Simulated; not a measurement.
Relaxed sheet of EuCl2:

```yaml
crystal:
  lattice:
    - [4.13109, 0.00000, 0.00000]
    - [-2.06554, 3.57762, 0.00000]
    - [0.00000, 0.00000, 32.00000]
  periodic: [true, true, false]
  atoms:
    - { symbol: Eu, position: [0.00000, 0.00000, 0.50000] }
    - { symbol: Cl, position: [0.33333, 0.66667, 0.55191] }
    - { symbol: Cl, position: [0.33333, 0.66667, 0.44809] }
```

Method: DFT PBE+U+D3(BJ), scalar-relativistic, plane waves, PAW. Cutoff 420 eV; k points 6×6×1 on the computed 3-atom cell (Γ-centred); Gaussian smearing, width 0.02 eV; U_eff Eu 6.00 eV on the f shells (Löwdin-orthogonalised atomic orbitals); collinear spin with starting moments 7.6 0.0 0.0 μB. No periodic images along c.

Atoms relax at each strain; gaps are the least on the k mesh and, where one was run, the band path; stress is positive in compression. Unstrained, the thickness is 3.323 Å; its gap was read on the k mesh alone and doesn't compare with the rows, so it is left out.

Under biaxial strain:

| strain (%) | ΔE (meV/cell) | σxx (N/m) | σyy (N/m) | gap | thickness (Å) |
| --- | --- | --- | --- | --- | --- |
| -4 | 58.3 | 1.69 | 1.69 | 3.08 eV | 3.418 |
| -2 | ? | ? | ? | ? | ? |
| +2 | 13.9 | -0.72 | -0.72 | 3.54 eV | 3.282 |
| +4 | 53.5 | -1.35 | -1.35 | 3.68 eV | 3.248 |
| +7 | 156.7 | -2.16 | -2.16 | 3.78 eV | 3.206 |

(1) Fill in the missing row.

The state reached may not be the lowest one. Spin-orbit coupling is left out, which matters for the bands of heavy elements. The sheet is a generated trial structure of the 1H type, which may not exist.

Results:

(1) ΔE (meV/cell): 14.1, σxx (N/m): 0.79, σyy (N/m): 0.79, gap: 3.24 eV, thickness (Å): 3.369.

The stresses at ±2 % give slopes of 38 (xx) and 38 N/m (yy), which are C11 + C12 and C22 + C12 of the sheet. The energy agrees: (ΔE₊ + ΔE₋)/(ε²·A) with A = 14.78 Å² is 76 N/m, against their sum of 76 N/m.

Wall time of the runs with 3 atoms in the input, where recorded: PBE+U+D3(BJ) cell relaxation, 9.4 s; PBE+U+D3(BJ) relaxation (5 runs), 16 to 19 s each. They ran on 4 threads of Intel Xeon 6975P-C (Granite Rapids). Launch command: `dft run input.yaml --threads 4 --pin off --max-ram 10240MiB --backend cpu --events-out ev --progress --plain --runs-dir out`. The times give a sense of scale, and aren't a controlled comparison. The hosts were shared, and the program was a development build.
